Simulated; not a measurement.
# Zn started on an O site next to O started in the widest void in wurtzite ZnO, 97 atoms, charge +2

All numbers come from an electronic-structure code (PAW, plane waves, no spin–orbit coupling) at the single k point (¼, ¼, ¼) without its symmetry partners. The atoms were relaxed with PBEsol in a fixed cell; other functionals are single points on those atoms unless said otherwise. The valence top and gap of the host come from its small cell on a dense mesh, with the band extrema sought between the mesh points, lined up by the mean potential, PBEsol gap 0.70 eV, HSE06 gap 2.53 eV, r²SCAN gap 1.24 eV. The charge correction uses an assumed dielectric constant of 8.3.

Cell: a = 9.690 Å, b = 11.189 Å, c = 10.429 Å, α = 90.00°, β = 90.00°, γ = 90.00°.

Nearest atoms after relaxation, from the placed atom (for vacancies from the middle of the vacant sites): O at 1.91 Å, O at 2.17 Å, O at 2.18 Å, O at 2.19 Å, O at 2.21 Å, Zn at 2.48 Å, Zn at 2.52 Å, Zn at 2.53 Å.

Chemical potentials μ are those of reference phases of the elements at zero temperature by the same functional (the usual solids, diamond for C, grey Sn, and the molecules H2, N2, O2, F2, Cl2, Br2 and S8).

```
functional  E(defect) − E(host) − Σ nμ + q·E_VBM (eV)  monopole (eV)  alignment (eV)  formation energy at E_F = VBM (eV)  moment (μB)             wall time, shared host
    PBEsol                                      -0.79           0.94           -0.01                                0.14  0 (no spin)  18 s on NVIDIA GB200 (relaxation)
```

Question: Estimate the formation energy and moment that HSE06 gives on these atoms.

Answer: -1.78 eV at E_F = VBM (-2.73 eV before the monopole term 0.94 eV and the alignment 0.01 eV), moment 0 (no spin). r²SCAN gives -0.18 eV.

HSE06 one-electron levels near the gap (the ten most localised at most), from the host's valence top, not corrected for the charge's images:

```csv
level (eV),spin,filling,atoms sharing it,element of the atom with most weight
-0.29,both,2.00,61.1,spread
-0.26,both,2.00,60.3,spread
-0.23,both,2.00,61.5,spread
-0.22,both,2.00,61.7,spread
-0.19,both,2.00,58.1,spread
-0.16,both,2.00,69.9,spread
0.03,both,2.00,57.2,spread
0.09,both,2.00,64.7,spread
```

r²SCAN one-electron levels near the gap (the ten most localised at most), from the host's valence top, not corrected for the charge's images:

```csv
level (eV),spin,filling,atoms sharing it,element of the atom with most weight
-0.27,both,2.00,66.0,spread
-0.24,both,2.00,64.1,spread
-0.21,both,2.00,63.0,spread
-0.20,both,2.00,69.2,spread
-0.17,both,2.00,67.7,spread
-0.13,both,2.00,76.3,spread
0.04,both,2.00,63.1,spread
0.10,both,2.00,71.0,spread
```

All elements are taken at their own reference at once; growth conditions shift these energies, within the limits that competing phases set.

One k point and a cell of this size can leave errors of several tenths of an eV in such numbers.
